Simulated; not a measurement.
## Equation of state of zinc, simple cubic

These are results of DFT, revPBE, plane waves (420 eV) with PAW, scalar-relativistic, not measurements. (PAW data from PBE, frozen cores regenerated.)

The cell is scaled uniformly from the relaxed one, with fractional coordinates and shape fixed. Energies are extrapolated to zero smearing, pressures are those at the given smearing. Magnetic state: spin not included.

```json
{"V (Å³/atom)": "16.605", "E − E₀ (meV/atom)": "46.6", "P (GPa)": "7.52"}
{"V (Å³/atom)": "17.359", "E − E₀ (meV/atom)": "18.9", "P (GPa)": "4.39"}
{"V (Å³/atom)": "18.114", "E − E₀ (meV/atom)": "4.4", "P (GPa)": "1.94"}
{"V (Å³/atom)": "18.869", "E − E₀ (meV/atom)": "0.0", "P (GPa)": "0.04"}
{"V (Å³/atom)": "19.624", "E − E₀ (meV/atom)": "3.5", "P (GPa)": "-1.43"}
{"V (Å³/atom)": "20.378", "E − E₀ (meV/atom)": "13.1", "P (GPa)": "-2.56"}
{"V (Å³/atom)": "21.133", "E − E₀ (meV/atom)": "27.4", "P (GPa)": "-3.43"}
```

Fit a third-order Birch-Murnaghan equation.

V₀ = 18.88 Å³/atom, B₀ = 41 GPa, B₀′ = 5.4.

Time and hardware: 7 timed runs behind this (revPBE equation of state) took 0.78 to 1 s of wall time each (median 0.85 s), on 2 threads of Intel Xeon Platinum 8259CL (Skylake/Cascade Lake). The hosts were shared with other jobs. The program was a development build.
